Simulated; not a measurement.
# What a trial cell of Fe₃P relaxes into

Method: DFT PBE, scalar-relativistic, plane waves, PAW. Cutoff 420 eV, Γ-centred k mesh, Gaussian smearing, collinear spin, first started from parallel moments.

The start puts Fe₃P on the Ni3Sn (D0_19) structure type (P6_3/mmc, No. 194), with P in place of Sn, Fe in place of Ni, at a guessed volume.

```
Fe P
1.0
     5.08870    0.00000    0.00000
    -2.54435    4.40694    0.00000
     0.00000    0.00000    4.08446
Fe P
6 2
Direct
  0.83300 0.66600 0.25000
  0.16700 0.83300 0.75000
  0.33400 0.16700 0.25000
  0.16700 0.33400 0.75000
  0.83300 0.16700 0.25000
  0.66600 0.83300 0.75000
  0.33333 0.66667 0.25000
  0.66667 0.33333 0.75000
```

Steps on the 12×12×10 mesh (8 atoms). 7 of 10 steps are shown, and the free energy counts from the last. Trial steps that were taken back and renewals of the plane-wave basis can be among the rows.

```tsv
step	ΔF (meV/atom)	V (Å³/atom)	P (GPa)	largest force component (eV/Å)
1	19.6	11.45	-4.67	0.140
2	10.5	11.28	-4.24	0.218
3	51.7	10.32	14.07	1.333
4	1.2	11.04	-1.28	0.118
5	-0.1	10.94	0.48	0.071
8	0.0	10.96	0.05	0.003
10	0.0	10.96	0.00	0.000
```

A final relaxation ran on a 12×12×10 mesh. The relaxed crystal, P6_3/mmc (No. 194):

```
Fe P
1.0
     4.93885    0.00000    0.00000
    -2.46942    4.27717    0.00000
     0.00000    0.00000    4.15241
Fe P
6 2
Direct
  0.83122 0.66243 0.25000
  0.16878 0.83122 0.75000
  0.33757 0.16878 0.25000
  0.16878 0.33757 0.75000
  0.83122 0.16878 0.25000
  0.66243 0.83122 0.75000
  0.33333 0.66667 0.25000
  0.66667 0.33333 0.75000
```

* Volume per atom: 10.96 Å³
* Density: 7.52 g/cm³
* Energy over the elements: -0.15 eV/atom
* Gap on the 12×12×10 mesh: 0 eV (a metal)
* Net moment per atom: 1.41 μB
* Largest site moment: 1.92 μB

Energies over the elements count from the elements' standard structures at the same level, with no empirical corrections.

The final run used a 12×12×10 mesh on its 8-atom cell and 0.10 eV smearing. For metals, differences of a few meV/atom aren't resolved.

A structure relaxed within its symmetry needn't be a true minimum.

Cost: 2 runs of about 11 core-minutes in all, on Intel Xeon 6975P-C (Granite Rapids) (shared hosts).